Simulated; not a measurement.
# Forms of Si3AsF: one energy to predict

Level of theory: DFT PBE, scalar-relativistic, plane waves, PAW. Settings: cutoff 420 eV, Γ-centred meshes spaced at most about 0.3 Å⁻¹, and about 0.25 Å⁻¹ or finer for metals (2π included), Gaussian smearing. No spin polarisation.

Temperature and zero-point effects are left out. Rows are sorted by volume; energies count from the lowest form computed. Coordination counts As or Si atoms around F (for each partner element, those within 1.25 times its shortest distance or 1.15 times the sum of covalent radii, where it is the nearest in units of that sum or under 1.3; the shortest distance is added where it is long for a bond).

```
row                        form    source  atoms     coordination  V (Å³/atom)  gap on mesh (eV)  ΔE (meV/atom)
  1                       P-6m2  invented      5   F 9 from 2.4 Å         16.6                 0              9
  2  antiperovskite type, Pm-3m  invented      5   F 6 from 2.2 Å         17.7                 0            461
  3                         R32  invented      5   F 3 from 2.2 Å         19.3                 0              0
  4                      P6/mmm  invented      5   F 2 from 2.1 Å         20.4                 0            229
  5                         R3m  invented      5   F 3 from 2.2 Å         22.4              0.24             67
  6  antiperovskite type, Pm-3m  invented      5  F 12 from 3.5 Å         23.3                 0              ?
```

The cell of row 6:

```xyz
5
Lattice="4.8828 0.0000 0.0000 0.0000 4.8828 0.0000 0.0000 0.0000 4.8828" Properties=species:S:1:pos:R:3 pbc="T T T"
Si    0.0000    2.4414    2.4414
Si    2.4414    0.0000    2.4414
Si    2.4414    2.4414    0.0000
As    2.4414    2.4414    2.4414
F     0.0000    0.0000    0.0000
```

**Question.** Estimate the missing energy, and say where the row ranks.

**Answer.** 0.83 eV/atom, which puts it above row 2, the highest in the table. Counting As or Si atoms around F, row 6 has F 12 from 3.5 Å and the lowest form (row 3) has F 3 from 2.2 Å. The lowest form (row 3) holds Si–Si chains (shortest 2.47 Å); in row 6 the shortest Si–Si distance is 3.45 Å.

An observed structure of this formula, if there is one, may be missing.

Weakly bound directions are ill-defined at this level, which has no dispersion term (R3m), and this can change margins and order among such cells. Kohn–Sham gaps at this level usually fall short of measured ones. Cells relaxed within their symmetry can be saddle points. Some types were kept out of the candidates beforehand, so the set may lack a known form.
